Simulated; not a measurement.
Trial structures of NdScSb₂: starts and ends

Method: DFT PBE, scalar-relativistic, plane waves, PAW, and for the lanthanide a 4f-in-core norm-conserving potential. All cells share a 660 eV cutoff and Γ-centred k meshes spaced at most about 0.3 Å⁻¹ (about 0.25 or finer for metals, 2π included). No spin polarisation in the final relaxations.

Each guess was relaxed in cell and atoms at zero pressure, within the symmetry of its start. These are static total energies at zero pressure. Coordination counts Sb atoms around Nd and Sc (those within 1.25 times the shortest such distance or 1.15 times the sum of covalent radii, 1.27 where that leaves under three).

| guess | made from | start group | V start (Å³/atom) | end group | V end (Å³/atom) | coordination at the end | gap on mesh (eV) | E over the lowest end (meV/atom) |
| --- | --- | --- | --- | --- | --- | --- | --- | --- |
| 1 | CaCeN2 type | P4/mmm | 21.9 | P4/mmm | 29.4 | Nd 6, Sc 6 | 0 | 2 |
| 2 | random cell | P4/mmm | 30.1 | ? | ? | ? | ? | ? |
| 3 | TaPbSe2 type | P-6m2 | 25.2 | P-6m2 | 29.2 | Nd 6, Sc 2 | 0 | 786 |
| 4 | TiMoP2 type | P-3m1 | 21.9 | P-3m1 | 29.8 | Nd 6, Sc 6 | 0 | 0 |

Guess 2 as it starts:

```
Nd Sc Sb
1.0
     4.65963    0.00000    0.00000
     0.00000    4.65963    0.00000
     0.00000    0.00000    5.55196
Nd Sc Sb
1 1 2
Cartesian
  2.3298 2.3298 0.0000
  2.3298 2.3298 2.7760
  0.0000 0.0000 4.0807
  0.0000 0.0000 1.4713
```

Question: Fill in the missing row: what does this guess relax into, and where does it rank?

Answer: It ends in space group P4/mmm (No. 123), with a = 3.982 Å, c = 6.615 Å, 26.2 Å³/atom and no gap. It lies 219 meV/atom over the lowest end, above guess 1 and below guess 3. Counting Sb atoms around Nd and Sc, this end has Nd 8, Sc 8 and the lowest (guess 4) has Nd 6, Sc 6.

```cif
data_structure
_symmetry_space_group_name_H-M 'P4/mmm'
_symmetry_Int_Tables_number 123
_cell_length_a 3.9821
_cell_length_b 3.9821
_cell_length_c 6.6155
_cell_angle_alpha 90.000
_cell_angle_beta 90.000
_cell_angle_gamma 90.000
_cell_volume 104.90
loop_
_atom_site_label
_atom_site_type_symbol
_atom_site_symmetry_multiplicity
_atom_site_Wyckoff_symbol
_atom_site_fract_x
_atom_site_fract_y
_atom_site_fract_z
_atom_site_occupancy
Nd1 Nd 1 c 0.50000 0.50000 0.00000 1
Sc1 Sc 1 d 0.50000 0.50000 0.50000 1
Sb1 Sb 2 g 0.00000 0.00000 0.73412 1
```

Formation energies are uncorrected and refer to the elements' standard structures at the same level.

Question: Is the lowest end bound against the elements?

Answer: Yes: its formation energy is −1.00 eV/atom. A negative formation energy is needed for stability but isn't enough: competing phases decide.

For metals, differences of a few meV/atom aren't resolved. Spin–orbit coupling, which can matter for Sb, is left out. Cells relaxed within their symmetry can be saddle points. A lower structure may well exist outside this small set. Some types were kept out of the candidates beforehand, so the set may lack a known form.

The lanthanide is trivalent by construction, without f bands, f moments or other valences. The reference runs of the other elements, and any phases without the lanthanide, used 420 eV, which shifts energies against them by under 10 meV/atom. The lanthanide's reference is the lowest of its hcp, dhcp and fcc cells.

Run times: 4 of the runs behind this (PBE cell relaxation; inputs of 4 atoms) took 2.1 to 4.8 min of wall time each, on one thread of Arm Neoverse V2. Launch command: `dft run input.yaml --threads 1 --pin off --max-ram 2560MiB --backend cpu --events-out ev --progress --plain --runs-dir out`. The hosts were shared with other jobs. The program was a development build.
